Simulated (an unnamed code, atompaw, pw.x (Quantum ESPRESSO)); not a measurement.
**What a changed setting does to a pw.x run (bcc Ta)**

Potential: PAW, atompaw 4.2.0.5, LDA (PW92); core [Kr] 4d10 4f14, reference 5s2 5p6 5d3 6s1.5 6p0.5; waves: 5s (bound): rc 1.06 bohr; 6s (bound): rc 2.28 bohr; 5p (bound): rc 1.14 bohr; 6p (bound): rc 2.28 bohr; 5d (bound): rc 2.28 bohr; 5d channel at 0.25 Ry: rc 2.28 bohr; 5f channel at 0.3 Ry: rc 2.28 bohr; local part: bessel scheme, radius 1.76 bohr; core correction: smooth core density matched at 1.30 bohr; augmentation: besselshape compensation charge, radius 1.72 bohr; PAW radius 2.28 bohr; waves and projectors: custom rrkj vanderbiltortho.

The reference run (k-mesh 14³, cutoffs 170/900 Ry, Fermi–Dirac 0.01 Ry, mixing_beta 0.4, conv_thr 1e-9, no spin) gives 1.95 GPa at 17.128 Å³/atom, where all-electron LAPW gives 1.38 GPa. This run, with its own iteration cap, changes conv_thr to 1.0, a wrong or extreme entry chosen on purpose.

```
&control
  calculation='scf', prefix='x', pseudo_dir='./', outdir='./tmp', tstress=.true., disk_io='none'
/
&system
  ibrav=0, nat=1, ntyp=1, ecutwfc=170, ecutrho=900, nbnd=14,
  occupations='smearing', smearing='fd', degauss=0.01
/
&electrons
  conv_thr=1, mixing_beta=0.4, electron_maxstep=70
/
ATOMIC_SPECIES
Ta 1.0 Ta.UPF
CELL_PARAMETERS angstrom
  -1.62386113 1.62386113 1.62386113
  1.62386113 -1.62386113 1.62386113
  1.62386113 1.62386113 -1.62386113
ATOMIC_POSITIONS crystal
Ta 0.0000 0.0000 0.0000
K_POINTS automatic
14 14 14 0 0 0
```

```bash
pw.x < Ta.scf.in > Ta.scf.out
```

Question: How does the run end?

Answer: It converges in 1 iterations; the free energy moves by +176.8 meV/atom and the pressure by +3.49 GPa. The result is not a property of the crystal.

```
Message from routine setup:
     using ibrav=0 with symmetry is DISCOURAGED, use correct ibrav instead
     lattice parameter (alat)  =       5.3151  a.u.
     unit-cell volume          =     115.5855 (a.u.)^3
     number of electrons       =        13.00
     number of Kohn-Sham states=           14
     kinetic-energy cutoff     =     170.0000  Ry
     charge density cutoff     =     900.0000  Ry
     scf convergence threshold =      1.0E+00
     Exchange-correlation= SLA PW NOGX NOGC
     number of k points=   104  Fermi-Dirac smearing, width (Ry)=  0.0100
     iteration #  1     ecut=   170.00 Ry     beta= 0.40
     negative rho (up, down):  9.891E-03 0.000E+00
     the Fermi energy is    19.4933 ev
!    total energy              =    -708.75879158 Ry
     estimated scf accuracy    <       0.05662278 Ry
     smearing contrib. (-TS)   =      -0.00500169 Ry
     The total energy is F=E-TS. E is the sum of the following terms:
     one-electron contribution =      -9.63433147 Ry
     hartree contribution      =      13.48866865 Ry
     xc contribution           =     -22.84879773 Ry
     ewald contribution        =    -100.21180189 Ry
     one-center paw contrib.   =    -589.54752743 Ry
     convergence has been achieved in   1 iterations
     negative rho (up, down):  9.891E-03 0.000E+00
          total   stress  (Ry/bohr**3)                   (kbar)     P=       54.41
     Message from routine punch:
     Nothing written, as per user request (disk_io='none')
```

The run took about 29 s on one core of a shared host (AMD EPYC 7R43 64-Core Processor, 256 threads, 1004 GiB, load 33).

Quantum ESPRESSO was version 7.5.
